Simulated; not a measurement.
The calculation used DFT PBE, scalar-relativistic, plane waves, PAW. Settings: cutoff 420 eV, Γ-centred meshes spaced at most about 0.3 Å⁻¹, and about 0.25 Å⁻¹ or finer for metals (2π included), Gaussian smearing. No spin polarisation.

These are static total energies at zero pressure.

Question: Order these relaxed structures of BeAs by energy, lowest first, with the energy over the lowest of them.
A.

```cif
data_structure
_symmetry_space_group_name_H-M 'F-43m'
_symmetry_Int_Tables_number 216
_cell_length_a 5.1734
_cell_length_b 5.1734
_cell_length_c 5.1734
_cell_angle_alpha 90.000
_cell_angle_beta 90.000
_cell_angle_gamma 90.000
_cell_volume 138.46
loop_
_atom_site_label
_atom_site_type_symbol
_atom_site_symmetry_multiplicity
_atom_site_Wyckoff_symbol
_atom_site_fract_x
_atom_site_fract_y
_atom_site_fract_z
_atom_site_occupancy
Be1 Be 4 a 0.00000 0.00000 0.00000 1
As1 As 4 c 0.25000 0.25000 0.25000 1
```

B.

```cif
data_structure
_symmetry_space_group_name_H-M 'P6_3/mmc'
_symmetry_Int_Tables_number 194
_cell_length_a 3.7324
_cell_length_b 3.7324
_cell_length_c 4.6689
_cell_angle_alpha 90.000
_cell_angle_beta 90.000
_cell_angle_gamma 120.000
_cell_volume 56.33
loop_
_atom_site_label
_atom_site_type_symbol
_atom_site_symmetry_multiplicity
_atom_site_Wyckoff_symbol
_atom_site_fract_x
_atom_site_fract_y
_atom_site_fract_z
_atom_site_occupancy
Be1 Be 2 a 0.00000 0.00000 0.00000 1
As1 As 2 c 0.33333 0.66667 0.25000 1
```

C.

```cif
data_structure
_symmetry_space_group_name_H-M 'Pmmn:1'
_symmetry_Int_Tables_number 59
_cell_length_a 2.8521
_cell_length_b 3.6095
_cell_length_c 7.5565
_cell_angle_alpha 90.000
_cell_angle_beta 90.000
_cell_angle_gamma 90.000
_cell_volume 77.79
loop_
_atom_site_label
_atom_site_type_symbol
_atom_site_symmetry_multiplicity
_atom_site_Wyckoff_symbol
_atom_site_fract_x
_atom_site_fract_y
_atom_site_fract_z
_atom_site_occupancy
Be1 Be 2 a 0.00000 0.00000 0.97052 1
As1 As 2 b 0.50000 0.00000 0.22233 1
```

D.

```cif
data_structure
_symmetry_space_group_name_H-M 'Pm-3m'
_symmetry_Int_Tables_number 221
_cell_length_a 3.0399
_cell_length_b 3.0399
_cell_length_c 3.0399
_cell_angle_alpha 90.000
_cell_angle_beta 90.000
_cell_angle_gamma 90.000
_cell_volume 28.09
loop_
_atom_site_label
_atom_site_type_symbol
_atom_site_symmetry_multiplicity
_atom_site_Wyckoff_symbol
_atom_site_fract_x
_atom_site_fract_y
_atom_site_fract_z
_atom_site_occupancy
Be1 Be 1 a 0.00000 0.00000 0.00000 1
As1 As 1 b 0.50000 0.50000 0.50000 1
```

Answer: C (0 meV/atom), B (71 meV/atom), A (113 meV/atom), D (561 meV/atom). Forms: C Pmmn; B nickel arsenide type, P6_3/mmc; A zinc blende type, F-43m; D caesium chloride type, Pm-3m. Counting As atoms around Be (those within 1.25 times the shortest such distance or 1.15 times the sum of covalent radii; the shortest distance is added where it is long for a bond): C has Be 4; B has Be 6; A has Be 4; D has Be 8 from 2.6 Å. Origin: A, B and D, invented; C, invented, then shaken at random and relaxed again.

No dispersion correction is applied, so the spacing and binding between layers, chains or molecules are poorly described (Pmmn), and this can change margins and order among such cells. In F-43m, Pm-3m an odd number of electrons in the primitive cell allows no gap without spin; a larger cell or a magnetic state could open one. Cells relaxed within their symmetry can be saddle points. Some structure types and database cells were kept out of the candidates from the start, so a known form may be missing.
